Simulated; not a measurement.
An input:

```yaml
crystal:
  lattice:
    - [14.0, 0.0, 0.0]
    - [0.0, 14.4, 0.0]
    - [0.0, 0.0, 14.8]
  atoms:
    - { symbol: Ta, position: [0.5, 0.5, 0.5], spin: 3.0 }
  symmetry: { detect: false, time_reversal: true }
hamiltonian:
  xc: revpbe
  pseudopotentials:
    kind: paw
    paw:
      Ta: "pseudopotentials/Ta.paw"
basis:
  ecutwfc: 420
  fft_grid_basis: typed
kpoints:
  mp_grid: { grid: [1, 1, 1], shift: [0, 0, 0] }
magnetization:
  spin_polarized: true
scf:
  occupations: { method: fermi_dirac, width: 0.01 }
```

Output

```
Engine: dft, aarch64-unknown-linux-gnu
Pseudopotentials: kind: paw
Pseudopotential: Ta, paw, valence charge 13, recommended cutoff 420 eV (normal) 
Functional definition: revPBE
  parameter kappa = 1.245
  parameter beta = 0.06672455060314922
  exchange = pbe_x(kappa = kappa, mu = beta*pi^2/3)
  correlation = pbe_c(beta = beta)
Crystal: 1 atoms, lattice volume = 2983.680 Å³
Basis set: ecut = 420 eV, 58327 PW (Γ)
Bands: 12, of which v1, the nominal top of the filled ones, is band 7 counted from 1 (6 counted from 0)
Symmetry: 1 space group operations
k-points: 1
Non-local potential: Ta, projectors of the file, l = 0: 3, l = 1: 2, l = 2: 2, l = 3: 1
PAW form: soft (Blöchl's): semilocal exchange-correlation on the pseudo side does not see the compensation charge
PAW frozen core: Ta, regenerated for the run's functional, and the local potential with it (the file was generated under x = pbe(κ = 0.804, μ = 0.2195149727645171), c = pbe(β = 0.06672455060314922))
PAW one-centre angular grid: Ta, 590 points (default); XC on 64 Gauss nodes
Initial density: superposition of atomic densities (neutral atoms: chi_scale 0, normalization atom)
Starting moments: Σ|m| = 3 μB on 1 of 1 site
Initial wavefunctions: pseudopotential atomic-orbital guess
Functional: x = revpbe(κ = 1.245, μ = 0.2195149727645171), c = pbe(β = 0.06672455060314922)
iter 1 solved again at ethr=5.65e-5 eV; its pass at ethr=3.10e-3 eV (dr2=7.34e-3 eV) is discarded
SCF iter   1: F=—  HF=-9933.178639 eV  |F-HF|=—  |Δ(HF+E_count)|=         —  Δρ=4.73e-4 (↑4.73e-4 ↓3.50e-4)  dr2=8.45e-3  dr2_m=3.90e-3  M=3.000 μB ∫|m|=3.006 μB  β_m=0.30  ethr=5.65e-5  ⟨swp⟩=3.0  Hψ=214  notcnv=0
Mixer restart at iter 1: flushing history
spin=Collinear: Resta preconditioning applied to the charge; magnetization (m = ρ↑ − ρ↓) channel mixes plain (no charge-response kernel on spin).
SCF iter   2: F=—  HF=-9933.217500 eV  |F-HF|=—  |Δ(HF+E_count)|=         —  Δρ=5.05e-3 (↑5.05e-3 ↓2.43e-4)  dr2=2.53e-1  dr2_m=1.76e-1  M=3.000 μB ∫|m|=3.011 μB  β_m=0.30  ethr=5.65e-5  ⟨swp⟩=2.5  Hψ=46  notcnv=0
Mixer restart at iter 2: flushing history
SCF iter   3: F=—  HF=-9934.566795 eV  |F-HF|=—  |Δ(HF+E_count)|=         —  Δρ=4.30e-3 (↑4.30e-3 ↓1.79e-4)  dr2=1.82e-1  dr2_m=1.30e-1  M=3.000 μB ∫|m|=3.016 μB  β_m=1.00  ethr=5.65e-5  ⟨swp⟩=3.0  Hψ=51  notcnv=0
SCF iter   4: F=—  HF=-9933.554114 eV  |F-HF|=—  |Δ(HF+E_count)|=    1.01e0  Δρ=2.27e-4 (↑2.27e-4 ↓1.18e-4)  dr2=7.30e-4  dr2_m=6.93e-4  M=3.000 μB ∫|m|=3.024 μB  β_m=0.30  ethr=3.85e-4  ⟨swp⟩=3.0  Hψ=56  notcnv=0
SCF iter   5: F=—  HF=-9933.555246 eV  |F-HF|=—  |Δ(HF+E_count)|=   1.13e-3  Δρ=1.66e-4 (↑1.66e-4 ↓8.64e-5)  dr2=3.31e-4  dr2_m=3.77e-4  M=3.000 μB ∫|m|=3.024 μB  β_m=0.65  ethr=5.61e-6  ⟨swp⟩=3.0  Hψ=53  notcnv=0
SCF iter   6: F=—  HF=-9933.556671 eV  |F-HF|=—  |Δ(HF+E_count)|=   1.43e-3  Δρ=1.55e-5 (↑1.55e-5 ↓8.48e-6)  dr2=5.25e-6  dr2_m=2.67e-6  M=3.000 μB ∫|m|=3.025 μB  β_m=0.63  ethr=2.54e-6  ⟨swp⟩=2.5  Hψ=50  notcnv=0
SCF iter   7: F=—  HF=-9933.556684 eV  |F-HF|=—  |Δ(HF+E_count)|=   1.28e-5  Δρ=3.38e-6 (↑3.38e-6 ↓1.67e-6)  dr2=1.96e-7  dr2_m=9.91e-8  M=3.000 μB ∫|m|=3.025 μB  β_m=0.78  ethr=4.04e-8  ⟨swp⟩=2.0  Hψ=36  notcnv=0
SCF iter   8: F=—  HF=-9933.556684 eV  |F-HF|=—  |Δ(HF+E_count)|=   6.10e-7  Δρ=9.68e-7 (↑9.68e-7 ↓6.96e-7)  dr2=1.99e-8  dr2_m=1.49e-8  M=3.000 μB ∫|m|=3.025 μB  β_m=0.84  ethr=1.50e-9  ⟨swp⟩=2.0  Hψ=32  notcnv=0
SCF iter   9: F=—  HF=-9933.556684 eV  |F-HF|=—  |Δ(HF+E_count)|=   9.61e-8  Δρ=1.41e-6 (↑1.41e-6 ↓4.09e-7)  dr2=2.21e-8  dr2_m=1.88e-8  M=3.000 μB ∫|m|=3.025 μB  β_m=0.92  ethr=1.53e-10  ⟨swp⟩=1.0  Hψ=65  notcnv=0
SCF iter  10: F=—  HF=-9933.556685 eV  |F-HF|=—  |Δ(HF+E_count)|=   8.33e-8  Δρ=7.69e-7 (↑7.69e-7 ↓1.26e-7)  dr2=1.11e-8  dr2_m=4.65e-9  M=3.000 μB ∫|m|=3.025 μB  β_m=0.96  ethr=1.53e-10  ⟨swp⟩=3.0  Hψ=53  notcnv=0
SCF iter  11: F=-9933.556685 eV  HF=-9933.556685 eV  |F-HF|=6.18e-11  |Δ(HF+E_count)|=   1.33e-8  Δρ=1.73e-7 (↑1.73e-7 ↓3.31e-8)  dr2=1.00e-9  dr2_m=1.96e-10  M=3.000 μB ∫|m|=3.025 μB  ethr=8.52e-11  ⟨swp⟩=3.0  Hψ=50  notcnv=0
SCF 1 converged in 11 iterations: F = -9933.556685 eV  dr2 = 1.00e-9
iteration 11: the least curvature of the free energy that was read at this close is 0.001 (0.096 in the run's own bands): near zero (its residual is 0.006), and the free energy falls along no way that was tried (none was if the reading's last walks met no value under 0.05)
SCF converged after 11 iterations
Magnetization: 3.0000 μB (8.0000 up, 5.0000 down)
Absolute magnetization: 3.0264 μB (∫|ρ↑−ρ↓|, with the PAW one-centre terms)
Spin contamination: 0.0079 ħ² per cell (⟨S²⟩ above its minimum at these occupations)
Per-site moments (μB) at R_I (Å): [(3.0000452558230974, 5.775)]
Free energy (F): -9933.556685 eV
Harris-Foulkes:  -9933.556685 eV  (|F-HF|=6.18e-11)
Internal energy: -9933.556685 eV  (E = F + TS)
E sigma→0 (E₀):  -9933.556685 eV
Fermi energy:    -3.834159 eV
--- Per-component energies (eV) ---
  E_band       = -400.512392
  E_kinetic    = 357.935896
  E_local      = -2431.882945  (includes V_loc(G=0)·N_el)
  E_nonlocal   = 14.839521
  E_hartree    = 981.317115
  E_xc         = -212.314502
  E_vxc        = -194.835415  (∫ρ·V_xc dr)
  E_paw        = -8403.813329  (= ΣΔE_a)
  E_vpaw       = -109.203677  (= ΣTr[D̂ρ^β])
  E_aug_tail   = 0.000150  (compensation charges beyond the density's cutoff)
  E_ewald      = -239.619320
  E_core_change = -0.019271  (= ΣΔE_core)
  E_smearing   = -0.000000  (= −TS)
  E_closure    = -0.000000  (closes the sum)
  Σ components = -9933.556685   (vs F -9933.556685, Δ=0.00e0)
--- Band table (eV) ---
  k-point 0 ↑: bands = ["-72.8924", "-39.5187", "-39.5187", "-39.5187", "-5.5807", "-4.1981", "-4.1980", "-4.1980", "-3.4743", "-3.4743", "-1.3606", "-1.3598"]
  k-point 0 ↓: bands = ["-71.9332", "-38.1774", "-38.1774", "-38.1774", "-4.4235", "-2.6009", "-2.6008", "-2.0343", "-2.0341", "-2.0340", "-0.8567", "-0.8545"]
```

Command:

```sh
dft run input.yaml --threads 4 --pin off --max-ram 8192MiB --backend cpu --events-out ev --progress --plain --runs-dir out
```

On 4 threads of Arm Neoverse V2 (shared host) this took about 27 s of wall time and 100 s of CPU time, with 1.6 GiB at the peak.
